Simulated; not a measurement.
Level of theory: DFT PBE, scalar-relativistic, plane waves, PAW. Settings: cutoff 420 eV, Γ-centred meshes spaced at most about 0.3 Å⁻¹ (2π included), Gaussian smearing. No spin polarisation in the final relaxations.

All energies are static (0 K, no zero-point motion).

Compare these two cells of Te3Pb4Se, each relaxed at this level.

A.

```
CELL_PARAMETERS angstrom
-3.24810 3.24810 6.48258
3.24810 -3.24810 6.48258
3.24810 3.24810 -6.48258
ATOMIC_POSITIONS crystal
Te 0.75000 0.25000 0.50000
Te 0.25000 0.75000 0.50000
Te 0.00000 0.00000 0.00000
Pb 0.00000 0.50000 0.50000
Pb 0.73984 0.73984 0.00000
Pb 0.50000 0.00000 0.50000
Pb 0.26016 0.26016 0.00000
Se 0.50000 0.50000 0.00000
```

B.

```
CELL_PARAMETERS angstrom
4.59345 0.00000 0.00000
0.00000 4.59345 0.00000
0.00000 0.00000 12.96101
ATOMIC_POSITIONS crystal
Te 0.50000 0.50000 0.24908
Te 0.00000 0.00000 0.50000
Te 0.50000 0.50000 0.75092
Pb 0.00000 0.00000 0.24158
Pb 0.50000 0.50000 0.50000
Pb 0.00000 0.00000 0.75842
Pb 0.50000 0.50000 0.00000
Se 0.00000 0.00000 0.00000
```

Problem. Which placement of the atoms is lower in energy, and by how much?

Solution. They are level within the accuracy (under 1 meV/atom apart). The two share one framework of sites and differ in which element sits where. A has Te and Se ordered on rock salt sites, space group I4/mmm (No. 139), 34.2 Å³/atom and a gap of 0.44 eV on its mesh; B has Te and Se ordered on rock salt sites, space group P4/mmm (No. 123), 34.2 Å³/atom and a gap of 0.44 eV. Counting Se or Te atoms around Pb (for each partner element, those within 1.25 times its shortest distance or 1.15 times the sum of covalent radii, where it is the nearest in units of that sum or under 1.3), A and B both have Pb 6. In A, around Te on a site of symmetry -4m2 lie 6 Pb at 3.24–3.25 Å; around Pb on a site of symmetry mmm lie 4 Te at 3.24–3.25 Å and 2 Se at 3.25 Å; Se is surrounded by 6 Pb at 3.11–3.25 Å; 2 more sites not described. In B, Te on a site of symmetry 4mm has 6 Pb at 3.23–3.25 Å; Pb on a site of symmetry 4mm has 1 Se at 3.13 Å and 5 Te at 3.25–3.35 Å; Se has 6 Pb at 3.13–3.25 Å; 3 more sites not described. Both come from invented guesses.

Spin–orbit coupling, which can matter for Pb and Te, is left out. Kohn–Sham gaps at this level usually fall short of measured ones. The missing spin–orbit coupling can work the other way here. Cells relaxed within their symmetry can be saddle points.

Time and hardware: of two of the runs behind this (PBE cell relaxation; inputs of 8 atoms), the shorter took 72 s of wall time and the longer 1.9 min, on one thread of Intel Xeon Platinum 8488C (Sapphire Rapids). Launch command: `dft run input.yaml --threads 1 --pin off --max-ram 2560MiB --backend cpu --events-out ev --progress --plain --runs-dir out`. The hosts were shared, and the program was a development build.
